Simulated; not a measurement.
# The black arsenene monolayer under a gate

Wanted: Fermi level and gate voltage of the black arsenene monolayer as it is charged.

Method: plane-wave DFT, PBE-D3(BJ), built-in PAW.

**1. Set-up**

The cell holds 4 atoms: 4 As. Its edges and angles: a = 4.750 Å, b = 3.680 Å, c = 35.980 Å, α = 90.0°, β = 90.0°, γ = 90.0°. Vacuum lies along c.

Coordinates:

```cif
data_structure
_symmetry_space_group_name_H-M 'P 1'
_symmetry_Int_Tables_number 1
_cell_length_a 4.7500
_cell_length_b 3.6800
_cell_length_c 35.9800
_cell_angle_alpha 90.000
_cell_angle_beta 90.000
_cell_angle_gamma 90.000
_cell_volume 628.93
loop_
_atom_site_label
_atom_site_type_symbol
_atom_site_fract_x
_atom_site_fract_y
_atom_site_fract_z
_atom_site_occupancy
As1 As 0.09000 0.00000 0.46554 1
As2 As 0.41000 0.50000 0.46832 1
As3 As 0.91000 0.00000 0.53446 1
As4 As 0.59000 0.50000 0.53168 1
```

**2. Relaxing the slab**

The starting cell is a guess, so the in-plane lattice and the atoms are relaxed first, with the slab cut off from its images along the normal.

File input.yaml:

```yaml
crystal:
  lattice:
    - [4.75, 0.0, 0.0]
    - [0.0, 3.68, 0.0]
    - [0.0, 0.0, 35.98]
  atoms:
    - { symbol: As, position: [0.09, 0.0, 0.4655364091] }
    - { symbol: As, position: [0.41, 0.5, 0.468315731] }
    - { symbol: As, position: [0.91, 0.0, 0.5344635909] }
    - { symbol: As, position: [0.59, 0.5, 0.531684269] }
  periodic: [true, true, false]
kpoints:
  mp_grid: { grid: [8, 8, 1] }
hamiltonian:
  xc: pbe
  dispersion: d3bj
scf:
  occupations: { method: fermi_dirac, width: 0.05 }
  convergence: { dr2_threshold: 1.0e-09 }
relax:
  f_tol: 0.004
  max_steps: 90
  cell: {}
output:
  write_potential: true
  write_density: true
  volumetric_format: npy
```

Command:

```bash
$ dft run input.yaml --threads 4 --pin off --max-ram 12288MiB --backend cpu --events-out ev --progress --plain --runs-dir out
```

Numbers of over 12 decimals in the logs are rounded to 6 here.

Log:

```text
Warning: relax.cell: scf.convergence.dr2_threshold = 1e-9 eV is looser than the 2.56821170234e-10 eV advised for a relaxation that steers and ends on the stress (1e-10 eV for each atom of the cell: 4, times the square of relax.cell.stress_2d_tol = 0.05 N/m over 12.5 Å (the atoms' height at the walk's start and 5 Å past either face), 4.006e-2 GPa, over a crystal's default 0.05). What an SCF threshold leaves in a stress goes as its square root, and in the free energy as the threshold itself, and one threshold admits the most on a small cell: [figures from the program's tests cut] Set scf.convergence.dr2_threshold to 2.56821170234e-10 eV or tighter. [rest of the remark cut]
Engine: dft, aarch64-unknown-linux-gnu
Pseudopotentials: kind: paw
Pseudopotential: As, paw, valence charge 15, recommended cutoff 420 eV (normal), As.paw
Functional definition: PBE
  parameter kappa = 0.804
  parameter beta = 0.066725
  exchange = pbe_x(kappa = kappa, mu = beta*pi^2/3)
  correlation = pbe_c(beta = beta)
Crystal: 4 atoms, lattice volume = 628.930 Å³
Basis set: ecut = 420 eV, 12215 PW (Γ), exchange–correlation on 64×50×486 points (8 copies of the dense FFT grid, shifted against one another)
Bands: 36, of which v1, the nominal top of the filled ones, is band 30 counted from 1 (29 counted from 0)
Symmetry: 4 space group operations
Space group: P2/m (ITA 10), of the structure as read, at distance tolerance 8.6e-5 Å
k-points: 25 of 64
Non-local potential: As, projectors of the file, l = 0: 2, l = 1: 2, l = 2: 3, l = 3: 1
PAW form: soft (Blöchl's): semilocal exchange-correlation on the pseudo side does not see the compensation charge
PAW one-centre angular grid: As, 590 points (default); XC on 64 Gauss nodes
Initial density: superposition of atomic densities (neutral atoms: chi_scale 0, normalization atom), corrected by the library's trained network
Initial wavefunctions: pseudopotential atomic-orbital guess
Functional: x = pbe(κ = 0.804, μ = 0.219515), c = pbe(β = 0.066725)
SCF iter   1: F=—  HF=-19425.020503 eV  |F-HF|=—  |Δ(HF+E_count)|=         —  Δρ=9.18e-4  dr2=1.22e-2  ethr=1.77e-3  ⟨swp⟩=10.0  Hψ=4436  notcnv=0
preconditioner: auto → Resta (q_TF=auto, 1.844 Å⁻¹)  ε∞=1.5  [insulator: Δε(μ)=0.340 eV  Ē_g=9.095 eV  σ=0.050 eV  W_gap=0.94  n_scr=64 (ndim 8)  ℏωp=6.6 eV  f_vac=0.817  D(μ)=0.05/eV (n_scr^D=0)  ε∞_Penn≈1.5  vacuum switching on, ρ_ref=6.0e-3 e/Å³]
SCF iter   2: F=—  HF=-19425.016104 eV  |F-HF|=—  |Δ(HF+E_count)|=   4.40e-3  Δρ=3.95e-4  dr2=8.99e-4  ethr=2.03e-5  ⟨swp⟩=4.2  Hψ=2492  notcnv=0  defer=22
SCF iter   3: F=—  HF=-19425.016706 eV  |F-HF|=—  |Δ(HF+E_count)|=   6.01e-4  Δρ=1.89e-4  dr2=1.58e-4  ethr=1.50e-6  ⟨swp⟩=3.3  Hψ=1285  notcnv=0  defer=22
SCF iter   4: F=—  HF=-19425.017040 eV  |F-HF|=—  |Δ(HF+E_count)|=   3.34e-4  Δρ=5.14e-5  dr2=1.26e-5  ethr=2.64e-7  ⟨swp⟩=2.9  Hψ=1277  notcnv=0  defer=22
SCF iter   5: F=—  HF=-19425.017090 eV  |F-HF|=—  |Δ(HF+E_count)|=   4.99e-5  Δρ=8.94e-6  dr2=4.40e-7  ethr=2.09e-8  ⟨swp⟩=3.0  Hψ=1372  notcnv=0  defer=22
SCF iter   6: F=—  HF=-19425.017113 eV  |F-HF|=—  |Δ(HF+E_count)|=   2.32e-5  Δρ=1.90e-6  dr2=3.93e-8  ethr=7.33e-10  ⟨swp⟩=3.6  Hψ=1933  notcnv=0  defer=22
SCF iter   7: F=—  HF=-19425.017113 eV  |F-HF|=—  |Δ(HF+E_count)|=   1.37e-8  Δρ=7.60e-7  dr2=7.52e-9  ethr=6.54e-11  ⟨swp⟩=3.0  Hψ=1716  notcnv=0  defer=22
SCF iter   8: F=-19425.017113 eV  HF=-19425.017113 eV  |F-HF|=2.72e-9  |Δ(HF+E_count)|=   9.33e-9  Δρ=1.99e-7  dr2=2.05e-10  ethr=1.67e-12  ⟨swp⟩=9.2  Hψ=6986  notcnv=0
SCF 1 converged in 8 iterations: F = -19425.017113 eV  dr2 = 2.05e-10
  greatest PAW one-centre occupation: 0.999 electrons in one spin orbital (limit 2), on the As atom at site 2 (counted from 0), in its partial waves of l = 2
relax step   1: F+E_penalty+E_count = -19425.01711324 eV  Δ(F+E_penalty+E_count) = +0.000e0 eV  max|allowed force component| = 1.609e0 eV/Å  Δτ_max = 0.0000 Å  P = +2.354 N/m  Ω = 628.930 Å³  fix = [c, alpha, beta]  reactions: c +0.000 N/m; beta +0.000 N/m/rad  (8 SCF iters, accepted)
Crystal: 4 atoms, lattice volume = 610.194 Å³
Basis set: ecut = 420 eV, 11801 PW (Γ), exchange–correlation on 64×50×486 points (8 copies of the dense FFT grid, shifted against one another)
Initial density: handed on by an earlier stage of this run
Initial wavefunctions: those handed on with the density
iter 1 solved again at ethr=1.77e-4 eV; its pass at ethr=3.10e-3 eV (dr2=1.06e-1 eV) is discarded
SCF iter   1: F=—  HF=-19425.328143 eV  |F-HF|=—  |Δ(HF+E_count)|=         —  Δρ=4.42e-3  dr2=1.09e-1  ethr=1.77e-4  ⟨swp⟩=2.2  Hψ=5437  notcnv=0
preconditioner: auto → Resta (q_TF=auto, 1.854 Å⁻¹)  ε∞=1.6  [insulator: Δε(μ)=0.606 eV  Ē_g=8.885 eV  σ=0.050 eV  W_gap=1.00  n_scr=64 (ndim 8)  ℏωp=6.7 eV  f_vac=0.815  D(μ)=0.01/eV (n_scr^D=0)  ε∞_Penn≈1.6  vacuum switching on, ρ_ref=5.7e-3 e/Å³]
SCF iter   2: F=—  HF=-19425.306511 eV  |F-HF|=—  |Δ(HF+E_count)|=   2.16e-2  Δρ=2.07e-3  dr2=1.60e-2  ethr=1.77e-4  ⟨swp⟩=3.8  Hψ=1536  notcnv=0  defer=1
SCF iter   3: F=—  HF=-19425.305929 eV  |F-HF|=—  |Δ(HF+E_count)|=   5.81e-4  Δρ=9.91e-4  dr2=3.52e-3  ethr=2.67e-5  ⟨swp⟩=3.2  Hψ=1980  notcnv=0  defer=5
SCF iter   4: F=—  HF=-19425.306201 eV  |F-HF|=—  |Δ(HF+E_count)|=   2.72e-4  Δρ=1.99e-4  dr2=1.84e-4  ethr=5.87e-6  ⟨swp⟩=3.7  Hψ=1957  notcnv=0  defer=5
SCF iter   5: F=—  HF=-19425.306227 eV  |F-HF|=—  |Δ(HF+E_count)|=   2.60e-5  Δρ=2.97e-5  dr2=5.75e-6  ethr=3.07e-7  ⟨swp⟩=3.4  Hψ=1691  notcnv=0  defer=5
SCF iter   6: F=—  HF=-19425.306234 eV  |F-HF|=—  |Δ(HF+E_count)|=   6.57e-6  Δρ=9.49e-6  dr2=9.18e-7  ethr=9.59e-9  ⟨swp⟩=3.7  Hψ=2012  notcnv=0  defer=5
SCF iter   7: F=—  HF=-19425.306234 eV  |F-HF|=—  |Δ(HF+E_count)|=   5.60e-9  Δρ=2.87e-6  dr2=4.79e-8  ethr=1.53e-9  ⟨swp⟩=3.9  Hψ=1913  notcnv=0  defer=5
SCF iter   8: F=—  HF=-19425.306234 eV  |F-HF|=—  |Δ(HF+E_count)|=   4.12e-8  Δρ=7.25e-7  dr2=3.61e-9  ethr=7.98e-11  ⟨swp⟩=4.0  Hψ=1959  notcnv=0  defer=5
SCF iter   9: F=-19425.306234 eV  HF=-19425.306234 eV  |F-HF|=7.28e-12  |Δ(HF+E_count)|=   1.32e-9  Δρ=1.76e-7  dr2=2.20e-10  ethr=1.67e-12  ⟨swp⟩=10.7  Hψ=6150  notcnv=0
SCF 2 converged in 9 iterations: F = -19425.306234 eV  dr2 = 2.20e-10
  greatest PAW one-centre occupation: 0.999 electrons in one spin orbital (limit 2), on the As atom at site 3 (counted from 0), in its partial waves of l = 2
[...]
preconditioner: auto → Resta (q_TF=auto, 1.862 Å⁻¹)  ε∞=1.6  [insulator: Δε(μ)=0.318 eV  Ē_g=8.958 eV  σ=0.050 eV  W_gap=0.92  n_scr=68 (ndim 8)  ℏωp=6.8 eV  f_vac=0.815  D(μ)=0.07/eV (n_scr^D=0)  ε∞_Penn≈1.6  vacuum switching on, ρ_ref=5.8e-3 e/Å³]
SCF iter   2: F=—  HF=-19425.387471 eV  |F-HF|=—  |Δ(HF+E_count)|=   6.45e-3  Δρ=1.22e-3  dr2=4.78e-3  ethr=5.19e-5  ⟨swp⟩=2.6  Hψ=1261  notcnv=0
SCF iter   3: F=—  HF=-19425.387711 eV  |F-HF|=—  |Δ(HF+E_count)|=   2.40e-4  Δρ=4.29e-4  dr2=8.00e-4  ethr=7.96e-6  ⟨swp⟩=3.9  Hψ=1974  notcnv=0
SCF iter   4: F=—  HF=-19425.387692 eV  |F-HF|=—  |Δ(HF+E_count)|=   1.91e-5  Δρ=1.18e-4  dr2=5.34e-5  ethr=1.33e-6  ⟨swp⟩=3.6  Hψ=1881  notcnv=0
SCF iter   5: F=—  HF=-19425.387716 eV  |F-HF|=—  |Δ(HF+E_count)|=   2.34e-5  Δρ=1.78e-5  dr2=3.35e-6  ethr=8.89e-8  ⟨swp⟩=3.5  Hψ=1932  notcnv=0
SCF iter   6: F=—  HF=-19425.387735 eV  |F-HF|=—  |Δ(HF+E_count)|=   1.97e-5  Δρ=7.02e-6  dr2=2.76e-7  ethr=5.59e-9  ⟨swp⟩=3.9  Hψ=1954  notcnv=0
SCF iter   7: F=—  HF=-19425.387735 eV  |F-HF|=—  |Δ(HF+E_count)|=   1.08e-7  Δρ=2.00e-6  dr2=1.74e-8  ethr=4.61e-10  ⟨swp⟩=3.0  Hψ=1289  notcnv=0
SCF iter   8: F=-19425.387735 eV  HF=-19425.387735 eV  |F-HF|=1.49e-10  |Δ(HF+E_count)|=   1.79e-8  Δρ=3.78e-7  dr2=8.49e-10  ethr=1.67e-12  ⟨swp⟩=9.5  Hψ=7092  notcnv=0
SCF 3 converged in 8 iterations: F = -19425.387735 eV  dr2 = 8.49e-10
relax step   3: F+E_penalty+E_count = -19425.38773536 eV  Δ(F+E_penalty+E_count) = -8.150e-2 eV  max|allowed force component| = 4.721e-2 eV/Å  Δτ_max = 0.0988 Å  P = +0.450 N/m  Ω = 593.425 Å³  energy of the carried Pulay correction = +7.352e-4 eV  fix = [c, alpha, beta]  reactions: c +0.000 N/m; beta +0.000 N/m/rad  (8 SCF iters, accepted)
[...]
relax step   4: F+E_penalty+E_count = -19425.39073397 eV  Δ(F+E_penalty+E_count) = -2.999e-3 eV  max|allowed force component| = 1.713e-2 eV/Å  Δτ_max = 0.0115 Å  P = +0.131 N/m  Ω = 599.075 Å³  energy of the carried Pulay correction = +6.153e-4 eV  fix = [c, alpha, beta]  reactions: c -0.000 N/m; beta -0.000 N/m/rad  (7 SCF iters, accepted)
[...]
relax step   5: F+E_penalty+E_count = -19425.39097901 eV  Δ(F+E_penalty+E_count) = -2.450e-4 eV  max|allowed force component| = 6.143e-3 eV/Å  Δτ_max = 0.0020 Å  P = +0.009 N/m  Ω = 600.313 Å³  energy of the carried Pulay correction = +5.892e-4 eV  fix = [c, alpha, beta]  reactions: c +0.000 N/m; beta +0.000 N/m/rad  (6 SCF iters, accepted)
[...]
relax step   6: F+E_penalty+E_count = -19425.39099059 eV  Δ(F+E_penalty+E_count) = -1.158e-5 eV  max|allowed force component| = 1.620e-3 eV/Å  Δτ_max = 0.0008 Å  P = -0.002 N/m  Ω = 600.297 Å³  energy of the carried Pulay correction = +5.896e-4 eV  fix = [c, alpha, beta]  reactions: c +0.000 N/m; beta +0.000 N/m/rad  (5 SCF iters, accepted)
Initial wavefunctions: pseudopotential atomic-orbital guess (no wavefunctions were taken with the density)
iter 1 solved again at ethr=2.73e-7 eV; its pass at ethr=3.10e-3 eV (dr2=1.64e-4 eV) is discarded
SCF iter   1: F=—  HF=-19425.390452 eV  |F-HF|=—  |Δ(HF+E_count)|=         —  Δρ=1.22e-5  dr2=2.26e-7  ethr=2.73e-7  ⟨swp⟩=5.6  Hψ=7762  notcnv=0
preconditioner: auto → Resta (q_TF=auto, 1.859 Å⁻¹)  ε∞=1.6  [insulator: Δε(μ)=0.389 eV  Ē_g=8.915 eV  σ=0.050 eV  W_gap=0.96  n_scr=68 (ndim 8)  ℏωp=6.8 eV  f_vac=0.816  D(μ)=0.04/eV (n_scr^D=0)  ε∞_Penn≈1.6  vacuum switching on, ρ_ref=5.8e-3 e/Å³]
SCF iter   2: F=—  HF=-19425.390493 eV  |F-HF|=—  |Δ(HF+E_count)|=   4.10e-5  Δρ=7.10e-6  dr2=9.66e-8  ethr=3.76e-10  ⟨swp⟩=4.3  Hψ=2338  notcnv=0
SCF iter   3: F=—  HF=-19425.390497 eV  |F-HF|=—  |Δ(HF+E_count)|=   4.18e-6  Δρ=2.24e-6  dr2=8.84e-9  ethr=1.61e-10  ⟨swp⟩=2.2  Hψ=1197  notcnv=0
SCF iter   4: F=-19425.390498 eV  HF=-19425.390498 eV  |F-HF|=9.93e-9  |Δ(HF+E_count)|=   9.49e-7  Δρ=2.84e-7  dr2=6.21e-10  ethr=1.67e-12  ⟨swp⟩=14.7  Hψ=8148  notcnv=0
SCF 7 converged in 4 iterations: F = -19425.390498 eV  dr2 = 6.21e-10
relax step   7: F+E_penalty+E_count = -19425.39049775 eV  Δ(F+E_penalty+E_count) = +4.928e-4 eV  max|allowed force component| = 1.584e-3 eV/Å  Δτ_max = 0.0000 Å  P = -0.003 N/m  Ω = 600.297 Å³  fix = [c, alpha, beta]  reactions: c +0.000 N/m; beta +0.000 N/m/rad  stress off target by 6.72e-3 N/m on what of the cell is left free  SCF on the basis re-selected at this cell (its energy is not comparable with the rows above)  (4 SCF iters)
basis re-selected at this cell: Δ(F+E_penalty+E_count) = +4.928e-4 eV, ΔP = -0.002 N/m vs the last step (what re-selecting the basis moved, of the pressure what is left beyond the Pulay correction that the steps carried, after the strain that the cell walked since its last selection, with what the two solves' SCF thresholds leave and, on support functions, any second-order correction that the steps lacked; it is no m [...]
WARN: The input density's exchange-correlation potential varies sharply where the density is thin. Do not read a vacuum level from v_tot or v_xc, or from such a field of the output density. On a cell that repeats whose density bears no net charge and no dipole along the vacuum's axis use v_es (v_loc + v_h of the components); under efield.dipole_correction with no amplitude use v_es + v_field, which holds any external [...]
SCF converged after 4 iterations
Free energy (F): -19425.390498 eV
Harris-Foulkes:  -19425.390498 eV  (|F-HF|=9.93e-9)
Internal energy: -19425.389972 eV  (E = F + TS)
E sigma→0 (E₀):  -19425.390235 eV
Entropy (-TS):   -0.000525 eV (-0.131 meV/atom)
Fermi energy:    -3.992076 eV
--- Per-component energies (eV) ---
  E_band       = -1810.571873
  E_kinetic    = 409.273311
  E_local      = -153774.959802  (includes V_loc(G=0)·N_el)
  E_nonlocal   = -2682.716019
  E_hartree    = 76810.831588
  E_xc         = -315.946890
  E_vxc        = -315.388153  (∫ρ·V_xc dr)
  E_paw        = -7338.606138  (= ΣΔE_a)
  E_vpaw       = 931.558607  (= ΣTr[D̂ρ^β])
  E_aug_tail   = 0.000029  (compensation charges beyond the density's cutoff)
  E_ewald      = 67467.762364
  E_disp       = -1.028414  (pairwise vdW)
  E_smearing   = -0.000525  (= −TS)
  E_closure    = -0.000000  (closes the sum)
  Σ components = -19425.390498   (vs F -19425.390498, Δ=0.00e0)
--- Forces (eV/Å), atoms counted from 1 ---
  atom   1  As    -0.00053588    -0.00000000     0.00158431
  atom   2  As    -0.00077358     0.00000000     0.00158407
  atom   3  As     0.00053588     0.00000000    -0.00158431
  atom   4  As     0.00077358    -0.00000000    -0.00158407
  max |Σ_I F_I| component: 4.34e-19 eV/Å
--- 2D stress c σ (N/m, compression-positive) ---
       -0.006720      -0.000000      -0.000000
       -0.000000      -0.000204      -0.000000
       -0.000000      -0.000000      -0.000000
  P = ½ c Tr σ = -0.0035 N/m
--- Band table (eV; the first three rows and the last of 25) ---
  k-point 0: bands = [... 26 lower, -7.4352, -6.2425, -5.7720, -4.5250, -3.8089, -2.3884, -1.8129, -1.1069, ... 2 higher]
  k-point 1: bands = [... 26 lower, -7.8321, -6.1731, -6.1395, -4.6663, -3.6614, -1.9175, -1.4351, -1.3480, ... 2 higher]
  k-point 2: bands = [... 26 lower, -7.8176, -6.5403, -5.9444, -5.1157, -3.2329, -3.1748, -1.8384, -1.2214, ... 2 higher]
  k-point 24: bands = [... 26 lower, -8.4988, -8.4983, -6.0711, -6.0701, -1.8190, -1.8176, 0.2990, 0.2992, ... 2 higher]
  the weakly bound empty levels are not read free of the cell's end (no_gap_told)
--- Relaxed structure (6 steps of the walk, 6 accepted, 1 SCFs on fresh bases) ---
  F+E_penalty+E_count = -19425.39049775 eV   max|allowed force component| = 1.584e-3 eV/Å   (the final SCF, on the basis selected at the relaxed cell)
  cell:  # Å, volume = 600.2972 Å³
    - [4.512235, 0.0, 0]
    - [0.0, 3.697545, 0.0]
    - [0, 0.0, 35.98]
  atoms:
    - { symbol: As, position: [0.062836, 0.0, 0.466582] }
    - { symbol: As, position: [0.437250, 0.500000, 0.466582] }
    - { symbol: As, position: [0.937164, 0.0, 0.533418] }
    - { symbol: As, position: [0.562750, 0.500000, 0.533418] }
```

Wall time 68 s (4 threads of Arm Neoverse V1, shared host); peak memory 1.2 GiB.

Relaxation path:

```csv
step,energy less that of the first step (eV),largest force component (eV/Å),volume (Å³)
1,0.0000,1.6093,628.93
2,-0.2891,0.5511,610.19
3,-0.3706,0.0472,593.42
4,-0.3736,0.0171,599.07
5,-0.3739,0.0061,600.31
6,-0.3739,0.0016,600.30
7*,-0.3734,0.0016,600.30
```

Relaxation steps marked * repeat the geometry before them on a plane-wave basis chosen anew for their cell, so energy and pressure can jump there.

Forces are held to the 4 operations that the run works with; a distortion that breaks them can't arise in this run.

| cell as run | before | after | change |
| --- | --- | --- | --- |
| a (Å) | 4.750 | 4.512 | -5.0 % |
| b (Å) | 3.680 | 3.698 | +0.5 % |

The atoms that moved most (Å, along periodic axes as changes of fractional coordinates times the final cell, across vacuum about the mean position):

| atom | dx | dy | dz | length |
| --- | --- | --- | --- | --- |
| As4 | -0.123 | 0.000 | 0.062 | 0.138 |
| As2 | 0.123 | 0.000 | -0.062 | 0.138 |
| As3 | 0.123 | 0.000 | -0.038 | 0.128 |
| As1 | -0.123 | 0.000 | 0.038 | 0.128 |

This step gave:

```
energy at zero smearing : -19425.3902 eV
```

The lattice constant a goes from 4.750 to 4.512 Å.

(Part 1 of 4 ends here.)

[Logs are printed without paths, hosts, clocks, repeated set-up lines and the standing remarks that a program may print on its own settings, such as how far it seeks lower states.]

[Hosts, paths, dates, database ids (printed as entryN), source tags and the programs' standing remarks are cut or masked in the printed files.]

[Maps of the electrostatic potential energy from the program leave out the sawtooth potential of an applied field or a dipole correction, so their vacuum need not be flat; planar profiles and work functions include it.]
